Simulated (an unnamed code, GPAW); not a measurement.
# An Ir chain with an Al atom on top of one atom: relaxation, then transmission at several levels

Wanted: T(E) of an Ir chain with an Al atom on top of one atom at a relaxed geometry in two programs, beside the unrelaxed structure.

Method: unnamed-code plane waves; relaxation of the junction with the lead ends held, in the first sound run; inputs show where later runs differ, in GPAW 26.7.0 and the unnamed code.

**1. Starting point**

The cell holds 18 atoms: 17 Ir and 1 Al. Cell: a = 9.000 Å, b = 9.000 Å, c = 39.100 Å, α = 90.0°, β = 90.0°, γ = 90.0°. Regions: left lead, 8 atoms (8 Ir); channel, 2 atoms (1 Ir and 1 Al); right lead, 8 atoms (8 Ir). Vacuum lies along a and b. The structure is stacked along c, and the current runs across the ab planes.

**2. Relaxing the atoms**

Transmission follows bond lengths closely, so the atoms between the held lead ends are relaxed first, from a slightly shaken start that lets symmetry break.

input.yaml reads:

```yaml
crystal:
  lattice:
    - [9.0, 0.0, 0.0]
    - [0.0, 9.0, 0.0]
    - [0.0, 0.0, 39.1]
  atoms:
    - { symbol: Ir, position: [0.5, 0.5, 0.0294117647] }
    - { symbol: Ir, position: [0.5, 0.5, 0.0882352941] }
    - { symbol: Ir, position: [0.5, 0.5, 0.1470588235] }
    - { symbol: Ir, position: [0.5, 0.5, 0.2058823529] }
    - { symbol: Ir, position: [0.5, 0.5, 0.2647058824] }
    - { symbol: Ir, position: [0.5, 0.5, 0.3235294118] }
    - { symbol: Ir, position: [0.4985588666, 0.4962330108, 0.3828699568] }
    - { symbol: Ir, position: [0.4963072847, 0.5067130519, 0.441885508] }
    - { symbol: Ir, position: [0.4988024569, 0.5019017191, 0.5012365134] }
    - { symbol: Al, position: [0.7535465647, 0.4969224511, 0.5008171921] }
    - { symbol: Ir, position: [0.5017258021, 0.4990681632, 0.5596615331] }
    - { symbol: Ir, position: [0.5016892477, 0.5035874695, 0.6172435557] }
    - { symbol: Ir, position: [0.5, 0.5, 0.6764705882] }
    - { symbol: Ir, position: [0.5, 0.5, 0.7352941176] }
    - { symbol: Ir, position: [0.5, 0.5, 0.7941176471] }
    - { symbol: Ir, position: [0.5, 0.5, 0.8529411765] }
    - { symbol: Ir, position: [0.5, 0.5, 0.9117647059] }
    - { symbol: Ir, position: [0.5, 0.5, 0.9705882353] }
kpoints:
  mp_grid: { grid: [1, 1, 2] }
hamiltonian:
  xc: pbe
scf:
  occupations: { method: fermi_dirac, width: 0.1 }
relax:
  f_tol: 0.03
  max_steps: 80
  constraints: [{ sites: [0, 1, 2, 3, 4, 5, 12, 13, 14, 15, 16, 17] }]
```

On the command line:

```console
> dft run input.yaml --threads 4 --pin off --max-ram 8192MiB --backend cpu --events-out ev --progress --plain --runs-dir out
```

Numbers of over 12 decimals in the logs are rounded to 6 here.

The log of the run:

```text
Engine: dft, x86_64-unknown-linux-gnu
Pseudopotentials: kind: paw
Pseudopotential: Ir, paw, valence charge 17, recommended cutoff 420 eV (normal), Ir.paw
Pseudopotential: Al, paw, valence charge 3, recommended cutoff 420 eV (normal), Al.paw
Functional definition: PBE
  parameter kappa = 0.804
  parameter beta = 0.066725
  exchange = pbe_x(kappa = kappa, mu = beta*pi^2/3)
  correlation = pbe_c(beta = beta)
Crystal: 18 atoms, lattice volume = 3167.100 Å³
Basis set: ecut = 420 eV, 61855 PW (Γ), exchange–correlation on 128×128×540 points (8 copies of the dense FFT grid, shifted against one another)
Bands: 176, of which v1, the nominal top of the filled ones, is band 146 counted from 1 (145 counted from 0)
Symmetry: 1 space group operations
Space group: P1 (ITA 1), of the structure as read, at distance tolerance 1.5e-4 Å
k-points: 2
Non-local potential: Ir, projectors of the file, l = 0: 3, l = 1: 2, l = 2: 2, l = 3: 1
Non-local potential: Al, projectors of the file, l = 0: 2, l = 1: 2, l = 2: 1
PAW form: soft (Blöchl's): semilocal exchange-correlation on the pseudo side does not see the compensation charge
PAW one-centre angular grid: Ir, 590 points (default); XC on 64 Gauss nodes
PAW one-centre angular grid: Al, 110 points (default); XC on 64 Gauss nodes
Initial density: superposition of atomic densities (neutral atoms: chi_scale 0, normalization atom), corrected by the library's trained network
Initial wavefunctions: pseudopotential atomic-orbital guess
Functional: x = pbe(κ = 0.804, μ = 0.219515), c = pbe(β = 0.066725)
SCF iter   1: F=—  HF=-203373.347987 eV  |F-HF|=—  |Δ(HF+E_count)|=         —  Δρ=8.33e-3  dr2=6.63e0  ethr=1.77e-3  ⟨swp⟩=6.5  Hψ=1355  notcnv=0  defer=2
preconditioner: auto → LDOS  [metal: Δε(μ)=0.010 eV  Ē_g=3.649 eV  σ=0.100 eV  W_gap=0.02  n_scr=330 (ndim 8)  ℏωp=8.2 eV  f_vac=0.742  D(μ)=56.22/eV (n_scr^D=322)  β→1.0]
SCF iter   2: F=—  HF=-203373.395803 eV  |F-HF|=—  |Δ(HF+E_count)|=   4.78e-2  Δρ=2.99e-3  dr2=2.43e-1  ethr=1.77e-3  ⟨swp⟩=2.0  Hψ=433  notcnv=0  defer=4
SCF iter   3: F=—  HF=-203373.382234 eV  |F-HF|=—  |Δ(HF+E_count)|=   1.36e-2  Δρ=1.65e-3  dr2=9.41e-2  ethr=8.33e-5  ⟨swp⟩=2.0  Hψ=633  notcnv=0  defer=4
SCF iter   4: F=—  HF=-203373.365781 eV  |F-HF|=—  |Δ(HF+E_count)|=   1.65e-2  Δρ=3.63e-4  dr2=6.25e-3  ethr=3.22e-5  ⟨swp⟩=1.5  Hψ=349  notcnv=0  defer=4
SCF iter   5: F=—  HF=-203373.366800 eV  |F-HF|=—  |Δ(HF+E_count)|=   1.02e-3  Δρ=1.78e-4  dr2=1.70e-3  ethr=2.14e-6  ⟨swp⟩=2.0  Hψ=484  notcnv=0  defer=4
SCF iter   6: F=—  HF=-203373.366831 eV  |F-HF|=—  |Δ(HF+E_count)|=   3.09e-5  Δρ=6.20e-5  dr2=2.82e-4  ethr=5.84e-7  ⟨swp⟩=1.5  Hψ=349  notcnv=0  defer=4
SCF iter   7: F=—  HF=-203373.366831 eV  |F-HF|=—  |Δ(HF+E_count)|=   3.73e-8  Δρ=3.32e-5  dr2=7.21e-5  ethr=9.66e-8  ⟨swp⟩=1.0  Hψ=348  notcnv=0  defer=4
SCF iter   8: F=-203373.366828 eV  HF=-203373.366838 eV  |F-HF|=1.04e-5  |Δ(HF+E_count)|=   7.18e-6  Δρ=1.45e-5  dr2=1.30e-5  ethr=7.71e-9  ⟨swp⟩=4.0  Hψ=1084  notcnv=0
SCF 1 converged in 8 iterations: F = -203373.366828 eV  dr2 = 1.30e-5
  greatest PAW one-centre occupation: 1.000 electrons in one spin orbital (limit 2), on the Ir atom at site 10 (counted from 0), in its partial waves of l = 1
relax step   1: F+E_penalty+E_count = -203373.36682790 eV  Δ(F+E_penalty+E_count) = +0.000e0 eV  max|allowed force component| = 1.111e0 eV/Å  Δτ_max = 0.0000 Å  (8 SCF iters, dr2 threshold 2.25e-5 eV, accepted)
Initial density: handed on by an earlier stage of this run
Initial wavefunctions: those handed on with the density
iter 1 solved again at ethr=2.54e-4 eV; its pass at ethr=3.10e-3 eV (dr2=7.40e-1 eV) is discarded
SCF iter   1: F=—  HF=-203373.734661 eV  |F-HF|=—  |Δ(HF+E_count)|=         —  Δρ=4.09e-3  dr2=8.59e-1  ethr=2.54e-4  ⟨swp⟩=1.0  Hψ=1287  notcnv=0  defer=2
eigensolver tolerance schedule calibrated: the retry pair's looser diagonalisation under-reported the residual by θ = 0.14 (0.13/decade); ethr = c·dr2/N_el runs at the constant in force after the calibration composes with the one it found (an armed cap, an earlier calibration), c = 6.2e-2
preconditioner: auto → LDOS  [metal: Δε(μ)=0.010 eV  Ē_g=3.620 eV  σ=0.100 eV  W_gap=0.03  n_scr=330 (ndim 8)  ℏωp=8.2 eV  f_vac=0.754  D(μ)=56.79/eV (n_scr^D=330)  β→1.0]
SCF iter   2: F=—  HF=-203373.680612 eV  |F-HF|=—  |Δ(HF+E_count)|=   5.40e-2  Δρ=1.80e-3  dr2=1.07e-1  ethr=1.82e-4  ⟨swp⟩=2.0  Hψ=659  notcnv=0  defer=2
SCF iter   3: F=—  HF=-203373.664519 eV  |F-HF|=—  |Δ(HF+E_count)|=   1.61e-2  Δρ=8.73e-4  dr2=4.22e-2  ethr=2.28e-5  ⟨swp⟩=2.0  Hψ=638  notcnv=0  defer=4
SCF iter   4: F=—  HF=-203373.659982 eV  |F-HF|=—  |Δ(HF+E_count)|=   4.54e-3  Δρ=3.02e-4  dr2=4.94e-3  ethr=8.96e-6  ⟨swp⟩=2.0  Hψ=533  notcnv=0  defer=3
SCF iter   5: F=—  HF=-203373.659560 eV  |F-HF|=—  |Δ(HF+E_count)|=   4.23e-4  Δρ=1.05e-4  dr2=7.27e-4  ethr=1.05e-6  ⟨swp⟩=2.0  Hψ=531  notcnv=0  defer=3
SCF iter   6: F=—  HF=-203373.659567 eV  |F-HF|=—  |Δ(HF+E_count)|=   7.05e-6  Δρ=4.49e-5  dr2=1.54e-4  ethr=1.54e-7  ⟨swp⟩=2.0  Hψ=493  notcnv=0  defer=3
SCF iter   7: F=-203373.659549 eV  HF=-203373.659572 eV  |F-HF|=2.33e-5  |Δ(HF+E_count)|=   5.41e-6  Δρ=1.95e-5  dr2=2.69e-5  ethr=1.64e-8  ⟨swp⟩=3.0  Hψ=1186  notcnv=0
SCF 2 converged in 7 iterations: F = -203373.659549 eV  dr2 = 2.69e-5
  greatest PAW one-centre occupation: 1.000 electrons in one spin orbital (limit 2), on the Ir atom at site 5 (counted from 0), in its partial waves of l = 1
relax step   2: F+E_penalty+E_count = -203373.65954890 eV  Δ(F+E_penalty+E_count) = -2.927e-1 eV  max|allowed force component| = 8.951e-1 eV/Å  Δτ_max = 0.1981 Å  (7 SCF iters, dr2 threshold 7.72e-5 eV, accepted)
iter 1 solved again at ethr=6.98e-5 eV; its pass at ethr=3.10e-3 eV (dr2=2.04e-1 eV) is discarded
SCF iter   1: F=—  HF=-203374.003205 eV  |F-HF|=—  |Δ(HF+E_count)|=         —  Δρ=3.51e-3  dr2=3.52e-1  ethr=6.98e-5  ⟨swp⟩=2.5  Hψ=1128  notcnv=0  defer=4
eigensolver tolerance schedule calibrated: the retry pair's looser diagonalisation under-reported the residual by θ = 0.42 (0.26/decade); ethr = c·dr2/N_el runs at the constant in force after the calibration composes with the one it found (an armed cap, an earlier calibration), c = 1.5e-2
preconditioner: auto → LDOS  [metal: Δε(μ)=0.041 eV  Ē_g=3.631 eV  σ=0.100 eV  W_gap=0.10  n_scr=330 (ndim 8)  ℏωp=8.2 eV  f_vac=0.754  D(μ)=54.17/eV (n_scr^D=320)  β→1.0]
SCF iter   2: F=—  HF=-203373.975233 eV  |F-HF|=—  |Δ(HF+E_count)|=   2.80e-2  Δρ=1.36e-3  dr2=6.14e-2  ethr=1.85e-5  ⟨swp⟩=2.0  Hψ=671  notcnv=0  defer=4
[...]
SCF iter   7: F=-203373.966343 eV  HF=-203373.966352 eV  |F-HF|=9.62e-6  |Δ(HF+E_count)|=   2.87e-6  Δρ=1.49e-5  dr2=1.37e-5  ethr=2.63e-9  ⟨swp⟩=4.0  Hψ=1036  notcnv=0
SCF 3 converged in 7 iterations: F = -203373.966343 eV  dr2 = 1.37e-5
relax step   3: F+E_penalty+E_count = -203373.96634256 eV  Δ(F+E_penalty+E_count) = -3.068e-1 eV  max|allowed force component| = 7.113e-1 eV/Å  Δτ_max = 0.2000 Å  (7 SCF iters, dr2 threshold 5.01e-5 eV, accepted)
[... from here on, the SCF cycles and remarks between the steps are left out ...]
relax step   4: F+E_penalty+E_count = -203374.44203404 eV  Δ(F+E_penalty+E_count) = -4.757e-1 eV  max|allowed force component| = 1.210e0 eV/Å  Δτ_max = 0.1909 Å  (7 SCF iters, dr2 threshold 1.00e-4 eV, accepted)
relax step   5: F+E_penalty+E_count = -203374.75645895 eV  Δ(F+E_penalty+E_count) = -3.144e-1 eV  max|allowed force component| = 6.572e-1 eV/Å  Δτ_max = 0.1949 Å  (7 SCF iters, dr2 threshold 1.00e-4 eV, accepted)
relax step   6: F+E_penalty+E_count = -203374.83332704 eV  Δ(F+E_penalty+E_count) = -7.687e-2 eV  max|allowed force component| = 1.724e-1 eV/Å  Δτ_max = 0.1910 Å  (7 SCF iters, dr2 threshold 1.00e-4 eV, accepted)
relax step   7: F+E_penalty+E_count = -203374.86392335 eV  Δ(F+E_penalty+E_count) = -3.060e-2 eV  max|allowed force component| = 6.417e-2 eV/Å  Δτ_max = 0.2000 Å  (9 SCF iters, dr2 threshold 2.04e-6 eV, accepted)
relax step   8: F+E_penalty+E_count = -203374.88447861 eV  Δ(F+E_penalty+E_count) = -2.056e-2 eV  max|allowed force component| = 8.676e-2 eV/Å  Δτ_max = 0.2000 Å  (10 SCF iters, accepted)
relax step   9: F+E_penalty+E_count = -203374.90560846 eV  Δ(F+E_penalty+E_count) = -2.113e-2 eV  max|allowed force component| = 8.334e-2 eV/Å  Δτ_max = 0.1951 Å  (9 SCF iters, dr2 threshold 1.04e-6 eV, accepted)
relax step  10: F+E_penalty+E_count = -203374.92239958 eV  Δ(F+E_penalty+E_count) = -1.679e-2 eV  max|allowed force component| = 1.219e-1 eV/Å  Δτ_max = 0.1962 Å  (7 SCF iters, dr2 threshold 6.41e-6 eV, accepted)
relax step  11: F+E_penalty+E_count = -203374.93587610 eV  Δ(F+E_penalty+E_count) = -1.348e-2 eV  max|allowed force component| = 8.103e-2 eV/Å  Δτ_max = 0.1999 Å  (7 SCF iters, dr2 threshold 1.37e-5 eV, accepted)
relax step  12: F+E_penalty+E_count = -203374.94411384 eV  Δ(F+E_penalty+E_count) = -8.238e-3 eV  max|allowed force component| = 5.223e-2 eV/Å  Δτ_max = 0.1083 Å  (7 SCF iters, dr2 threshold 2.90e-6 eV, accepted)
relax step  13: F+E_penalty+E_count = -203374.95537675 eV  Δ(F+E_penalty+E_count) = -1.126e-2 eV  max|allowed force component| = 1.252e-1 eV/Å  Δτ_max = 0.0970 Å  (8 SCF iters, dr2 threshold 1.13e-6 eV, accepted)
relax step  14: F+E_penalty+E_count = -203374.93345776 eV  Δ(F+E_penalty+E_count) = +2.192e-2 eV  max|allowed force component| = 3.501e-1 eV/Å  Δτ_max = 0.1936 Å  (8 SCF iters, dr2 threshold 6.51e-6 eV, rejected (line search))
relax step  15: F+E_penalty+E_count = -203374.96756135 eV  Δ(F+E_penalty+E_count) = -1.218e-2 eV  max|allowed force component| = 1.015e-1 eV/Å  Δτ_max = 0.0968 Å  (10 SCF iters, accepted)
relax step  16: F+E_penalty+E_count = -203374.97395598 eV  Δ(F+E_penalty+E_count) = -6.395e-3 eV  max|allowed force component| = 6.608e-2 eV/Å  Δτ_max = 0.0956 Å  (7 SCF iters, dr2 threshold 6.76e-6 eV, accepted)
relax step  17: F+E_penalty+E_count = -203374.97646147 eV  Δ(F+E_penalty+E_count) = -2.505e-3 eV  max|allowed force component| = 4.647e-2 eV/Å  Δτ_max = 0.0801 Å  (7 SCF iters, dr2 threshold 1.85e-6 eV, accepted)
relax step  18: F+E_penalty+E_count = -203374.97650686 eV  Δ(F+E_penalty+E_count) = -4.540e-5 eV  max|allowed force component| = 2.885e-2 eV/Å  Δτ_max = 0.0545 Å  (7 SCF iters, dr2 threshold 9.16e-7 eV, accepted)
iter 1 solved again at ethr=7.17e-11 eV; its pass at ethr=3.10e-3 eV (dr2=2.09e-7 eV) is discarded
SCF iter   1: F=—  HF=-203374.976557 eV  |F-HF|=—  |Δ(HF+E_count)|=         —  Δρ=2.02e-6  dr2=2.11e-7  ethr=7.17e-11  ⟨swp⟩=2.0  Hψ=1004  notcnv=0  defer=2
preconditioner: auto → LDOS  [metal: Δε(μ)=0.028 eV  Ē_g=3.494 eV  σ=0.100 eV  W_gap=0.07  n_scr=330 (ndim 8)  ℏωp=8.2 eV  f_vac=0.754  D(μ)=53.37/eV (n_scr^D=288)  β→1.0]
SCF iter   2: F=—  HF=-203374.976507 eV  |F-HF|=—  |Δ(HF+E_count)|=   5.04e-5  Δρ=1.72e-6  dr2=1.45e-7  ethr=7.17e-11  ⟨swp⟩=3.5  Hψ=641  notcnv=0  defer=2
SCF iter   3: F=-203374.976507 eV  HF=-203374.976507 eV  |F-HF|=2.99e-8  |Δ(HF+E_count)|=   1.97e-8  Δρ=8.25e-7  dr2=4.13e-8  ethr=3.42e-11  ⟨swp⟩=4.0  Hψ=1084  notcnv=0
SCF 19 converged in 3 iterations: F = -203374.976507 eV  dr2 = 4.13e-8
relax step  19: F+E_penalty+E_count = -203374.97650700 eV  Δ(F+E_penalty+E_count) = -1.333e-7 eV  max|allowed force component| = 2.887e-2 eV/Å  Δτ_max = 0.0000 Å  (3 SCF iters, accepted)
SCF converged after 3 iterations
Free energy (F): -203374.976507 eV
Harris-Foulkes:  -203374.976507 eV  (|F-HF|=2.99e-8)
Internal energy: -203373.292324 eV  (E = F + TS)
E sigma→0 (E₀):  -203374.134415 eV
Entropy (-TS):   -1.684183 eV (-93.566 meV/atom)
Fermi energy:    -3.250681 eV
--- Per-component energies (eV) ---
  E_band       = -9284.030773
  E_kinetic    = 10538.066865
  E_local      = -90131.718822  (includes V_loc(G=0)·N_el)
  E_nonlocal   = 1311.149405
  E_hartree    = 38993.032272
  E_xc         = -4514.068662
  E_vxc        = -5016.512150  (∫ρ·V_xc dr)
  E_paw        = -157281.435562  (= ΣΔE_a)
  E_vpaw       = -3971.081205  (= ΣTr[D̂ρ^β])
  E_aug_tail   = 0.001105  (compensation charges beyond the density's cutoff)
  E_ewald      = -2288.318926
  E_smearing   = -1.684183  (= −TS)
  E_closure    = 0.000000  (closes the sum)
  Σ components = -203374.976507   (vs F -203374.976507, Δ=0.00e0)
--- Forces (eV/Å), atoms counted from 1 ---
  atom   1  Ir    -0.00542330    -0.00844049     0.04810062
  atom   2  Ir    -0.00422005     0.00007767     0.00019391
  atom   3  Ir     0.01360646     0.01234000    -0.14342469
  atom   4  Ir    -0.01122009     0.00495919     0.17430463
  atom   5  Ir    -0.15654279    -0.11826547     0.41217140
  atom   6  Ir     0.17627948     0.10600212     1.37351567
  atom   7  Ir    -0.00369858     0.00042635     0.00103008
  atom   8  Ir    -0.02886889    -0.00891502    -0.00513742
  atom   9  Ir     0.02882641     0.02798478    -0.00145862
  atom  10  Al     0.00196525    -0.01038368     0.00052397
  atom  11  Ir    -0.01071499     0.00122326    -0.00167143
  atom  12  Ir    -0.01095861    -0.00178328     0.00447515
  atom  13  Ir     0.17406537     0.10637308    -1.37067293
  atom  14  Ir    -0.15599080    -0.12013266    -0.41044446
  atom  15  Ir    -0.01109346     0.00503019    -0.17753263
  atom  16  Ir     0.01349412     0.01230791     0.14339916
  atom  17  Ir    -0.00392006    -0.00009857     0.00181676
  atom  18  Ir    -0.00555402    -0.00866757    -0.04918663
  max |Σ_I F_I| component: 3.78e-5 eV/Å
--- Relaxed structure (19 steps of the walk, 18 accepted, 0 SCFs on fresh bases) ---
  F+E_penalty+E_count = -203374.97650700 eV   max|allowed force component| = 2.887e-2 eV/Å
  atoms:
    - { symbol: Ir, position: [0.5, 0.5, 0.029412] }
    - { symbol: Ir, position: [0.5, 0.5, 0.088235] }
    - { symbol: Ir, position: [0.5, 0.5, 0.147059] }
    - { symbol: Ir, position: [0.5, 0.5, 0.2058823529] }
    - { symbol: Ir, position: [0.5, 0.5, 0.2647058824] }
    - { symbol: Ir, position: [0.5, 0.5, 0.323529] }
    - { symbol: Ir, position: [0.445108, 0.459724, 0.383683] }
    - { symbol: Ir, position: [0.502334, 0.508276, 0.443213] }
    - { symbol: Ir, position: [0.388524, 0.484651, 0.499969] }
    - { symbol: Al, position: [0.645292, 0.442677, 0.500051] }
    - { symbol: Ir, position: [0.501647, 0.507742, 0.556808] }
    - { symbol: Ir, position: [0.445111, 0.459002, 0.616335] }
    - { symbol: Ir, position: [0.5, 0.5, 0.676471] }
    - { symbol: Ir, position: [0.5, 0.5, 0.735294] }
    - { symbol: Ir, position: [0.5, 0.5, 0.794118] }
    - { symbol: Ir, position: [0.5, 0.5, 0.852941] }
    - { symbol: Ir, position: [0.5, 0.5, 0.911765] }
    - { symbol: Ir, position: [0.5, 0.5, 0.970588] }
```

Elapsed: 3.8 min, on 4 threads of Intel Xeon Platinum 8259CL at 2.50GHz (Skylake/Cascade Lake), shared host; peak memory 4.8 GiB.

Relaxation path:

| step | energy less that of the first step (eV) | largest force component (eV/Å) |
| --- | --- | --- |
| 1 | 0.0000 | 1.1114 |
| 2 | -0.2927 | 0.8951 |
| 3 | -0.5995 | 0.7113 |
| 4 | -1.0752 | 1.2097 |
| 5 | -1.3896 | 0.6572 |
| 6 | -1.4665 | 0.1724 |
| 7 | -1.4971 | 0.0642 |
| 8 | -1.5177 | 0.0868 |
| 9 | -1.5388 | 0.0833 |
| 10 | -1.5556 | 0.1219 |
| 11 | -1.5690 | 0.0810 |
| 12 | -1.5773 | 0.0522 |
| 13 | -1.5885 | 0.1252 |
| 14 | -1.5666 | 0.3501 |
| 15 | -1.6007 | 0.1015 |
| 16 | -1.6071 | 0.0661 |
| 17 | -1.6096 | 0.0465 |
| 18 | -1.6097 | 0.0288 |
| 19 | -1.6097 | 0.0289 |

Relaxation step 14 was tried and not accepted.

The atoms that moved most (Å):

| atom | dx | dy | dz | length |
| --- | --- | --- | --- | --- |
| Al10 | -0.974 | -0.488 | -0.030 | 1.090 |
| Ir9 | -0.993 | -0.155 | -0.050 | 1.006 |
| Ir12 | -0.509 | -0.401 | -0.036 | 0.649 |
| Ir7 | -0.481 | -0.329 | 0.032 | 0.583 |
| Ir11 | -0.001 | 0.078 | -0.112 | 0.136 |
| Ir8 | 0.054 | 0.014 | 0.052 | 0.076 |

Final coordinates:

```cif
data_structure
_symmetry_space_group_name_H-M 'P 1'
_symmetry_Int_Tables_number 1
_cell_length_a 9.0000
_cell_length_b 9.0000
_cell_length_c 39.1000
_cell_angle_alpha 90.000
_cell_angle_beta 90.000
_cell_angle_gamma 90.000
_cell_volume 3167.10
loop_
_atom_site_label
_atom_site_type_symbol
_atom_site_fract_x
_atom_site_fract_y
_atom_site_fract_z
_atom_site_occupancy
Ir1 Ir 0.50000 0.50000 0.02941 1
Ir2 Ir 0.50000 0.50000 0.08824 1
Ir3 Ir 0.50000 0.50000 0.14706 1
Ir4 Ir 0.50000 0.50000 0.20588 1
Ir5 Ir 0.50000 0.50000 0.26471 1
Ir6 Ir 0.50000 0.50000 0.32353 1
Ir7 Ir 0.44511 0.45972 0.38368 1
Ir8 Ir 0.50233 0.50828 0.44321 1
Ir9 Ir 0.38852 0.48465 0.49997 1
Al10 Al 0.64529 0.44268 0.50005 1
Ir11 Ir 0.50165 0.50774 0.55681 1
Ir12 Ir 0.44511 0.45900 0.61634 1
Ir13 Ir 0.50000 0.50000 0.67647 1
Ir14 Ir 0.50000 0.50000 0.73529 1
Ir15 Ir 0.50000 0.50000 0.79412 1
Ir16 Ir 0.50000 0.50000 0.85294 1
Ir17 Ir 0.50000 0.50000 0.91176 1
Ir18 Ir 0.50000 0.50000 0.97059 1
```

This step gave:

```yaml
free_energy: -203374.9765 eV
smearing_term_ts: 1.684 eV
symmetry_operations: 1
```

The relaxation lowered the energy of the cell by 1.61 eV.

[end of part 1 of 3]

[Logs are printed without paths, hosts, clocks, repeated set-up lines and the standing remarks that a program may print on its own settings, such as how far it seeks lower states.]

[Hosts, paths, dates, database ids (printed as entryN), source tags and the programs' standing remarks are cut or masked in the printed files.]
